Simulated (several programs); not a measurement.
## PtSeTe (Janus 2H monolayer) from semi-empirical methods to plane-wave DFT

A free-standing Janus 2H monolayer of PtSeTe, relaxed with r2SCAN in the unnamed code, was computed with several methods. The sheet's in-plane cell has a = 3.885 Å, b = 3.885 Å (γ = 120.0°), and its outermost atoms lie 2.79 Å apart along the normal. Pt is surrounded by 3 Te at 2.61 Å and 3 Se at 2.67 Å; Se is surrounded by 3 Pt at 2.67 Å and 1 Te at 2.79 Å; Te is surrounded by 3 Pt at 2.61 Å and 1 Se at 2.79 Å. Values at 0 K without nuclear motion; spin polarisation is off, and the phase may be a hypothetical one.

```xyz
3
Lattice="3.8851 0.0000 0.0000 -1.9426 3.3646 0.0000 0.0000 0.0000 30.7783" Properties=species:S:1:pos:R:3 pbc="T T F"
Pt    0.0000    2.2431    8.9600
Se    1.9426    1.1215   10.4174
Te    1.9426    1.1215    7.6226
```
The sheet repeats along a and b alone.

Gaps and times are for a single point on this cell. Times are rough, from shared hosts (Arm Neoverse V1). Each method has its own mesh and cell size. PM6 (MOPAC), PM7 (MOPAC), GFN1-xTB (tblite), GFN2-xTB (tblite) treat a cluster of cells at its zone centre, which samples few k points: where these miss a band edge, the gap comes out too large for that reason alone. Gaps from k meshes are read at a limited set of points (mesh, symmetry points, PBE's band edges), so each method's own least gap may be somewhat smaller. xTB and the PM methods were fitted mostly to molecules, and can miss a solid's gap by electronvolts. Minimal bases can be far off for gaps. Times of the plane-wave ladder aren't listed, since it ran on unlike processors and cards. d marks a direct gap, i an indirect one (no mark: not told apart).

```
                              method              kind      gap (eV)  atoms computed  processor time
                   GFN1-xTB (tblite)     tight binding          0.07         cluster               –
                   GFN2-xTB (tblite)     tight binding             0         cluster               –
                         PM7 (MOPAC)    semi-empirical          2.37         cluster               –
                                 LDA         semilocal  overlap 0.13               3               –
light PBE (260 eV and a coarse mesh)  light plane-wave  overlap 0.08               3           7.5 s
              PBE/single zeta (GPAW)       small basis  overlap 0.06               3               –
                             PBE+SOC         semilocal  overlap 0.19               3               –
                         PM6 (MOPAC)    semi-empirical          3.18         cluster               –
                                 PBE         semilocal  overlap 0.08               3               –
                               HSE06            hybrid        0.38 i               3               –
                                PBE0            hybrid        1.02 i               3               –
                              r2SCAN         semilocal        0.03 i               3               –
                           HSE06+SOC            hybrid        0.22 i               3               –
```

Against HSE06 (0.38 eV) and with closed or daggered gaps left aside, the nearest gap at the points sampled is that of HSE06+SOC (-0.16 eV) and the farthest that of PM6 (MOPAC) (+2.80 eV). HSE06 is only a yardstick of convenience, and nearness to it can be luck.

With PBE the bands overlap or touch, or nearly. Semilocal functionals can close a real gap, so this doesn't show a metal; small gaps of other methods may in turn close between the points read or with spin-orbit coupling, and the solid may be a semimetal.

Only the rows marked +SOC include spin-orbit coupling.
